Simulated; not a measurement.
Computed with an electronic-structure code, DFT PBE, scalar-relativistic, plane waves, PAW. All cells share a 420 eV cutoff and Γ-centred k meshes spaced about 0.3 Å⁻¹ or finer (0.25 for metals, 2π included). Collinear spin in cells that started with moments and kept them past the coarse steps, no spin elsewhere.

Temperature and zero-point effects are left out. All come from trial cells, and lower structures may exist.

Question: Which of these relaxed structures of CaTi2N2 is the lowest in energy?
A.

```
Ca Ti N
1.0
     3.11163    0.00000    0.00000
    -1.55582    2.69475    0.00000
     0.00000    0.00000    7.95928
Ca Ti N
1 2 2
Cartesian
  0.0000 1.7965 5.0568
  0.0000 0.0000 0.1431
  1.5558 0.8983 2.4301
  0.0000 1.7965 1.1937
  0.0000 0.0000 3.5928
```

B.

```
Ca Ti N
1.0
    -1.51175    1.51175    7.21041
     1.51175   -1.51175    7.21041
     1.51175    1.51175   -7.21041
Ca Ti N
1 2 2
Cartesian
  0.0000 0.0000 0.0000
  0.0000 0.0000 4.5847
  0.0000 0.0000 9.8362
  0.0000 0.0000 11.8973
  0.0000 0.0000 2.5236
```

C.

```
Ca Ti N
1.0
     3.42025    0.00000    0.00000
    -1.71012    2.96202    0.00000
     0.00000    0.00000    6.59093
Ca Ti N
1 2 2
Direct
  0.00000 0.00000 0.00000
  0.33333 0.66667 0.63480
  0.66667 0.33333 0.36520
  0.66667 0.33333 0.72400
  0.33333 0.66667 0.27600
```

Answer: B. It has space group I4/mmm (No. 139); the next, A, with space group P3m1 (No. 156), lies 25 meV/atom higher. Largest moments: B no spin, A no spin, C 0.4 μB. Counting N atoms around Ca and Ti (those within 1.25 times the shortest such distance or 1.15 times the sum of covalent radii; a slash parts the counts of unlike sites), the lowest has Ca 2, Ti 5 and the next has Ca 3, Ti 3/6.

The magnetic state reached may not be the lowest. With atoms moved at random, I4/mmm and P3m1 came back. Without a clear test, and held by symmetry: P-3m1.

Some structure types and database cells were kept out of the candidates from the start, so a known form may be missing.

Timing: 6 of the runs behind this (PBE cell relaxation; inputs of 5 atoms) took 6.2 to 43 s of wall time each (median 16 s), on one thread of AMD EPYC 9R45 (Zen 5). Launch command: `dft run input.yaml --threads 1 --pin off --max-ram 2560MiB --backend cpu --events-out ev --progress --plain --runs-dir out`. The hosts were shared, so the times are rough. The program was a development build.
